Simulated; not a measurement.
Sr₂ZrGeO₆ on the sites of the cubic perovskite structure (relaxed group P4/mmm): a single-point calculation (PBE0). Cell and atoms come from a relaxation with r2SCAN.

```yaml
crystal:
  lattice:
    - [4.0364938856, 0.0, 0.0]
    - [0.0, 4.0364938856, 0.0]
    - [0.0, 0.0, 7.8153180536]
  atoms:
    - { symbol: Sr, position: [0.0, 0.0, 0.7315881303] }
    - { symbol: Zr, position: [0.5, 0.5, 0.0] }
    - { symbol: O, position: [0.0, 0.5, 0.0] }
    - { symbol: O, position: [0.5, 0.0, 0.0] }
    - { symbol: O, position: [0.5, 0.5, 0.7314543246] }
    - { symbol: Sr, position: [0.0, 0.0, 0.2684118697] }
    - { symbol: Ge, position: [0.5, 0.5, 0.5] }
    - { symbol: O, position: [0.0, 0.5, 0.5] }
    - { symbol: O, position: [0.5, 0.0, 0.5] }
    - { symbol: O, position: [0.5, 0.5, 0.2685456754] }
kpoints:
  mp_grid: { grid: [4, 4, 2] }
  band_path:
    path:
      - [0.0, 0.0, 0.0]
      - [0.0, 0.5, 0.0]
      - [0.5, 0.5, 0.0]
      - [0.0, 0.0, 0.5]
      - [0.0, 0.5, 0.5]
      - [0.5, 0.5, 0.5]
    npoints: 1
hamiltonian:
  xc: pbe0
scf:
  occupations: { method: fixed }
  n_extra_bands: 6
output:
  forces: true
  stress: true
  eigenvalues: true
```

Some lines of the output have been replaced by numbered gaps.
```
Functional definition: PBE0
  parameter a = 0.25
  parameter kappa = 0.804
  parameter beta = 0.06672455060314922
  exchange = (1 - a)*pbe_x(kappa = kappa, mu = beta*pi^2/3) + a*exact_x
  correlation = pbe_c(beta = beta)
Crystal: 10 atoms, lattice volume = 127.337 Å³
Basis set: ecut = 420 eV, 2491 PW (Γ)
Bands: 47, of which v1, the nominal top of the filled ones, is band 41 counted from 1 (40 counted from 0)
Symmetry: 16 space group operations
Space group: P4/mmm (ITA 123)
k-points: 12 of 32
hybrid outer 1: dexx = +5.747e-2 eV, tail = 1.18e-4 eV
hybrid outer 2: dexx = +2.297e-6 eV, tail = 4.66e-8 eV, Δε = 4.09e-3 eV, ΔF = 8.95e-3 eV/Å
Free energy (F): -18991.484475 eV
[1]
--- Per-component energies (eV) ---
  E_band       = -490.191897
  E_kinetic    = 2004.155214
  E_local      = -6183.923209
  E_nonlocal   = 1184.255740
  E_hartree    = 2282.485459
  E_xc         = -796.953293
  E_vxc        = -890.916406
  E_exx        = -285.328416
  E_paw        = -11276.884517
  E_vpaw       = -598.092633
  E_ewald      = -5917.654518
  E_core_change = -1.651769
--- Forces (eV/Å), atoms counted from 1 ---
[2]
--- Stress (GPa, compression-positive) ---
       -1.138122       0.000000       0.000000
        0.000000      -1.138122       0.000000
        0.000000       0.000000      -1.160212
  P = ⅓ Tr σ = -1.1455 GPa (-11.455 kbar)
--- Band table (eV; the first three rows and the last of 12) ---
[3]
```

The rows of the band table are 0: (0, 0, 0) = Γ, 1: (0, 0, -1/2) = Z, 2: (0, 1/4, 0), 11: (-1/2, -1/2, -1/2) = A.

**Question.** Give the withheld lines. They hold the Fermi energy and the band table, the forces.

**Answer.**
```
[1]
Fermi energy:    8.179282 eV
[2]
  atom   1  Sr      0.00000      0.00000    -0.05440
  atom   2  Zr      0.00000      0.00000      0.00000
  atom   3  O       0.00000      0.00000      0.00000
  atom   4  O       0.00000      0.00000      0.00000
  atom   5  O       0.00000      0.00000      0.01631
  atom   6  Sr      0.00000      0.00000      0.05440
  atom   7  Ge      0.00000      0.00000      0.00000
  atom   8  O       0.00000      0.00000      0.00000
  atom   9  O       0.00000      0.00000      0.00000
  atom  10  O       0.00000      0.00000    -0.01631
[3]
  k-point 0: bands = […, 7.0689, 7.3573, 7.3647, 7.3647, 7.7361, 7.7361, 12.8559, 14.0355, 14.6872, 14.6872, …]
  k-point 1: bands = […, 6.6183, 6.6579, 7.3511, 7.3511, 7.6783, 7.6783, 14.0003, 14.0433, 14.8956, 14.8956, …]
  k-point 2: bands = […, 6.6351, 6.9095, 7.0309, 7.1077, 7.5896, 7.5912, 14.0076, 14.8714, 15.3909, 15.8477, …]
  k-point 11: bands = […, 7.0146, 7.1366, 7.7286, 7.7286, 8.1119, 8.1301, 16.5469, 16.5469, 17.2047, 17.8348, …]
```
The trailing digits, and the zero of the energies, depend on the potentials and thresholds.

PBE0 gives an indirect gap of 4.68 eV, from M to Γ; the least direct gap is 5.12 eV at Γ. Edges are sought over the mesh and the listed points. The mean pressure at these positions is -1.1 GPa, compression counted positive. The stress of a hybrid is loosely converged here. The largest force is 0.05 eV/Å.

Command: `dft run input.yaml --threads 4 --pin off --max-ram 6451MiB --backend cpu --events-out ev --progress --plain --runs-dir out`. Wall time 51 s on 4 threads of Intel(R) Xeon(R) Platinum 8488C (Sapphire Rapids) (shared host), load about 0.5 per core; peak host memory 2.2 GiB.

All values are calculated for a non-magnetic cell, which may be hypothetical.

Spin-orbit coupling is left out.

The meshes of the hybrids are coarse, so their gaps aren't converged to the digits shown.
